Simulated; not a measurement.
Hf₂Cl₅: from a guess to a relaxed structure

Level of theory: DFT PBE, scalar-relativistic, plane waves, PAW. Cutoff 420 eV, Gaussian smearing, Γ-centred meshes. Cell and atoms relax first on a coarse mesh, the cell is then made exact in the group found at 0.06 to 0.08 Å, and last on a converged mesh; the steps can't lower the symmetry of their start. No spin polarisation.

Recipe of this trial structure of Hf₂Cl₅: species swapped into a database cell of Ta2O5 (P2/m, No. 10), with Hf on the Ta sites and Cl on the O sites. Lengths were set from tabulated atomic sizes, so they are only a guess.

Space group P2/m (No. 10). a = 5.086 Å, b = 5.114 Å, c = 8.973 Å, α = 90.00°, β = 105.57°, γ = 90.00°
```
atom  site  symmetry       x       y       z
  Hf    2m         m  0.1495  0.0000  0.7913
  Cl    2n         m  0.1621  0.5000  0.7983
  Cl    2m         m  0.6898  0.0000  0.8706
  Cl    1c       2/m  0.0000  0.0000  0.5000
```

The zero of energy is the elements' standard structures at the same level (Cl₂ as a molecule); no fitted shifts are applied.

Question: Which structure results?

Answer: The symmetry stays P2/m (No. 10). The volume per atom shrinks by 13.5 %, from 32.1 to 27.8 Å³. The shortest distance goes from 2.52 Å (Hf–Cl) to 2.50 Å (Hf–Cl). The end is written in a standard setting, so origin, axes and order of atoms can differ from the start's. Conventional cell: a = 5.291 Å, b = 4.979 Å, c = 7.531 Å, β = 101.7°. Hf is surrounded by 6 Cl at 2.50–2.72 Å and 1 Hf at 2.93 Å; around Cl on a site of symmetry m lie 2 Hf at 2.50 Å; Cl on a second site of symmetry m has 3 Hf at 2.55–2.72 Å; Cl on a site of symmetry 2/m has 2 Hf at 2.56 Å.

```xyz
7
Lattice="5.2914 0.0000 0.0000 0.0000 4.9795 0.0000 -1.5208 0.0000 7.3758" Properties=species:S:1:pos:R:3 pbc="T T T"
Hf    1.7143    0.0000    1.1290
Hf    2.0563    0.0000    6.2468
Cl    1.5238    2.4897    1.2516
Cl    2.2468    2.4897    6.1242
Cl    4.2968    0.0000    1.3135
Cl   -0.5262    0.0000    6.0624
Cl    1.8853    0.0000    3.6879
```

Question: How does it come out in energy, and is it a metal?

Answer:

- Formation energy: −1.42 eV/atom
- Gap on the 6×6×4 mesh of the 7-atom cell: 0 eV (a metal)

The last run used Gaussian smearing of 0.10 eV. Spin–orbit coupling, which can matter for Hf, is left out. An odd number of electrons in the primitive cell allows no gap without spin; a larger cell or a magnetic state could open one. A later test with randomly moved atoms came back to the same energy, though modes that don't fit the test's cell weren't probed. Another cell of the same search, in C2/m, lies 27 meV/atom lower, so this cell isn't the stable form at this level.

Cost: 3 of the runs behind this (PBE cell relaxation; inputs of 7 atoms) took 74 s to 3.7 min of wall time each, on one thread of Arm Neoverse V2. Launch command: `dft run input.yaml --threads 1 --pin off --max-ram 2560MiB --backend cpu --events-out ev --progress --plain --runs-dir out`. The hosts were shared with other jobs. The program was a development build.
